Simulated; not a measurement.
Method: DFT PBE, scalar-relativistic, plane waves, PAW. All cells share a 420 eV cutoff and Γ-centred k meshes spaced about 0.3 Å⁻¹ or finer (0.25 for metals, 2π included). No spin polarisation.

Relaxed structures of Ta₂B₂C₃, with energies over the first row. Coordination counts C atoms around B and Ta (those within 1.25 times the shortest such distance or 1.15 times the sum of covalent radii, 1.27 where that leaves under three; a plus sign parts nearer from farther groups).

```json
{"#": "1", "form": "C2/m", "sites": "Ta 4i; B 4i; C 2c, 4i", "V (Å³/atom)": "10.2", "coordination": "Ta 2+4, B 2", "ΔE (meV/atom)": "0"}
{"#": "2", "form": "C2/m", "sites": "Ta 4i; B 4i; C 2a, 4i", "V (Å³/atom)": "9.6", "coordination": "Ta 6, B 3", "ΔE (meV/atom)": "30"}
```

A further structure, relaxed alike:

```cif
data_structure
_symmetry_space_group_name_H-M 'P 1'
_symmetry_Int_Tables_number 1
_cell_length_a 2.8779
_cell_length_b 2.8779
_cell_length_c 10.8370
_cell_angle_alpha 90.000
_cell_angle_beta 90.000
_cell_angle_gamma 120.000
_cell_volume 77.73
loop_
_atom_site_label
_atom_site_type_symbol
_atom_site_fract_x
_atom_site_fract_y
_atom_site_fract_z
_atom_site_occupancy
Ta1 Ta 0.33333 0.66667 0.12986 1
Ta2 Ta 0.66667 0.33333 0.87014 1
B1 B 0.00000 0.00000 0.30359 1
B2 B 0.00000 0.00000 0.69641 1
C1 C 0.33333 0.66667 0.70188 1
C2 C 0.66667 0.33333 0.29812 1
C3 C 0.00000 0.00000 0.00000 1
```

Problem. Where does it fall in the ranking, and at what energy?

Solution. It is the lowest, 78 meV/atom below row 1, with space group P-3m1 (No. 164) and 11.1 Å³/atom. Counting C atoms around B and Ta, this cell has Ta 3+3, B 3 and row 1 has Ta 2+4, B 2. Row 1 holds B–B pairs (shortest 1.73 Å); in this cell the shortest B–B distance is 2.88 Å. Ta has 3 C at 2.18 Å, 3 C at 2.47 Å, 3 B at 2.51 Å and 6 Ta at 2.88 Å; B has 3 C at 1.66 Å and 3 Ta at 2.51 Å; around C on a site of symmetry 3m lie 3 B at 1.66 Å and 3 Ta at 2.47 Å; around C on a site of symmetry -3m lie 6 Ta at 2.18 Å.

The k mesh leaves some 4 meV/atom of noise in the energy of each metallic cell. These runs have no spin–orbit coupling, which can matter for Ta. With atoms moved at random, row 1 and the further cell came back. Row 2 had no clear such test and can be a saddle point. Some types were kept out of the candidates beforehand, so the set may lack a known form.

Wall times, where recorded: PBE cell relaxation (3 runs, 7 atoms), 24 s to 3.8 min each on one thread; PBE phonon run, 8.3 min on 3 threads. They ran on Arm Neoverse V1. Launch command of the longest: `dft run input.yaml --threads 3 --pin off --max-ram 7680MiB --backend cpu --events-out ev --progress --plain --runs-dir out`. The times give a sense of scale, and aren't a controlled comparison. The hosts were shared with other jobs. The program was a development build.
